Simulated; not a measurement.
# Forms of Na₄ICl₃: one energy to predict

Computed with DFT PBE, scalar-relativistic, plane waves, PAW. Settings: cutoff 420 eV, Γ-centred meshes spaced at most about 0.3 Å⁻¹ (2π included), Gaussian smearing. No spin polarisation.

These are static total energies at zero pressure. Rows are sorted by volume; energies count from the lowest form computed. Coordination counts Cl or I atoms around Na (for each partner element, those within 1.25 times its shortest distance or 1.15 times the sum of covalent radii, where it is the nearest in units of that sum or under 1.3; a plus sign parts groups by distance over the sum of covalent radii; a slash parts the counts of unlike sites).

| row | form | source | atoms | coordination | V (Å³/atom) | gap on mesh (eV) | ΔE (meV/atom) |
| --- | --- | --- | --- | --- | --- | --- | --- |
| 1 | Cmmm | invented | 8 | Na 6 | 26.1 | 3.50 | 0 |
| 2 | Pmmm | invented | 8 | Na 2+4/6 | 26.3 | 3.64 | 0 |
| 3 | I4/mmm | invented | 8 | Na 6 | 26.4 | 4.36 | 7 |
| 4 | P4/mmm | invented | 8 | Na 4+2/6 | 26.5 | 3.97 | 7 |
| 5 | P-4m2 | invented | 8 | Na 4 | 33.7 | 3.48 | ? |
| 6 | I-42m | invented | 8 | Na 4 | 33.8 | 3.96 | 37 |

The cell of row 5:

```cif
data_structure
_symmetry_space_group_name_H-M 'P 1'
_symmetry_Int_Tables_number 1
_cell_length_a 4.6927
_cell_length_b 4.6927
_cell_length_c 12.2411
_cell_angle_alpha 90.000
_cell_angle_beta 90.000
_cell_angle_gamma 90.000
_cell_volume 269.57
loop_
_atom_site_label
_atom_site_type_symbol
_atom_site_fract_x
_atom_site_fract_y
_atom_site_fract_z
_atom_site_occupancy
Na1 Na 0.50000 0.00000 0.66038 1
Na2 Na 0.00000 0.50000 0.33962 1
Na3 Na 0.50000 0.00000 0.11122 1
Na4 Na 0.00000 0.50000 0.88878 1
I1 I 0.00000 0.00000 0.50000 1
Cl1 Cl 0.50000 0.50000 0.22365 1
Cl2 Cl 0.00000 0.00000 0.00000 1
Cl3 Cl 0.50000 0.50000 0.77635 1
```

Question: How far above the lowest form does the open row lie?

Answer: 37 meV/atom, which puts it level, within the accuracy, with row 6, the highest in the table. Counting Cl or I atoms around Na, row 5 has Na 4 and the lowest form (row 1) has Na 6.

An observed structure of this formula, if there is one, may be missing.

These runs have no spin–orbit coupling, which can matter for I. Kohn–Sham gaps at this level usually fall short of measured ones. The missing spin–orbit coupling can work the other way here. Cells relaxed within their symmetry can be saddle points. Some types were kept out of the candidates beforehand, so the set may lack a known form.
